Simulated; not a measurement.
GdSn3 in the AuCu3-type structure

Method: PBE, scalar-relativistic; collinear spin; PAW, 420 eV, 8×8×4 k-mesh, Gaussian smearing of 0.05 eV; PAW files: the program's generated set soft_2.

```yaml
crystal:
  lattice:
    - [4.73235, 0.00000, 0.00000]
    - [0.00000, 4.73235, 0.00000]
    - [0.00000, 0.00000, 9.46470]
  atoms:
    - { symbol: Gd, position: [0.00000, 0.00000, 0.00000] }
    - { symbol: Sn, position: [0.00000, 0.50000, 0.25000] }
    - { symbol: Sn, position: [0.50000, 0.50000, 0.00000] }
    - { symbol: Sn, position: [0.50000, 0.00000, 0.25000] }
    - { symbol: Gd, position: [0.00000, 0.00000, 0.50000] }
    - { symbol: Sn, position: [0.00000, 0.50000, 0.75000] }
    - { symbol: Sn, position: [0.50000, 0.50000, 0.50000] }
    - { symbol: Sn, position: [0.50000, 0.00000, 0.75000] }
```

The compound is reported in the structure type of the start.

Magnetic state: antiferromagnetic, site spin moments Gd 6.93, -6.93 μB.

The run above is the reference. The same cell was run again with other input settings; several of them aren't fit for production, so the rows show the settings' effect and aren't properties of the material.

| keys changed | outcome | ΔE (meV/atom) | P (GPa) | gap on the mesh (eV) | cell moment (μB) | largest force component (eV/Å) | SCF iterations | rough core-seconds | new warnings |
| --- | --- | --- | --- | --- | --- | --- | --- | --- | --- |
| none (reference) | converged | 0.0 | 0.0 | metal | 0.00 | 0.000 | – | – | – |
| hamiltonian.hubbard: {"sites": [{"species": "Gd", "l": "f", "u_eff": 6.0}], "double_counting": "amf"}; scf.eigensolver.kind: "davidson"; scf.algorithm: "density_mixing" | converged | – | 0.1 | metal | 0.00 | 0.000 | 29 | 150 | filled band counts differ across k points |
| scf.mixing.algorithm: "msr1"; scf.mixing.beta: 0.5; scf.mixing.ndim: 2; scf.convergence.dr2_threshold: 1e-05 | converged | 0.0 | 0.0 | metal | 0.00 | 0.000 | 15 | 90 | force scf threshold loose; stress scf threshold loose |

ΔE is the energy with the smearing extrapolated to zero. It is left out where the change alters the Hamiltonian or the spin treatment. The varied runs start from atomic densities (corrected by the program's trained start where that serves), with the default search for lower states unless a row changes it, while the reference went on from a saved state, so a magnet may end in another state whatever the setting.

What happens with these changes: hamiltonian.hubbard: {"sites": [{"species": "Gd", "l": "f", "u_eff": 4.0}], "double_counting": "fll"}?

outcome converged, P (GPa) 0.2, gap on the mesh (eV) metal, cell moment (μB) 0.00, largest force component (eV/Å) 0.000, SCF iterations 11, rough core-seconds 100, new warnings filled band counts differ across k points.

What happens with these changes: basis.ecutwfc: 420 → "29.4 Ry"; scf.lower_state_search: "light"?

outcome converged, ΔE (meV/atom) 0.5, P (GPa) 0.0, gap on the mesh (eV) metal, cell moment (μB) 0.00, largest force component (eV/Å) 0.000, SCF iterations 12, rough core-seconds 90, new warnings cutoff below recommended.

Around-mean-field double counting counts from each spin's mean occupation, so it hardly shifts a half-filled, fully polarised shell: those rows don't show that a U is idle.

1 further run (cut off, refused for memory, with changed atoms or starts, or in doubt) is left out.

Of the reference: Without a U the 4f levels of Gd lie too near the Fermi level, so their share of the states there, and what hangs on it, is overstated. Spin–orbit coupling, which matters for such heavy elements, is left out. The run wasn't fully tested for a lower electronic state. Site moments are of spin, integrated over atomic spheres.

Hardware used for the timed runs behind this: 2 threads of Arm Neoverse V2. The hosts were shared, and the program was a development build.
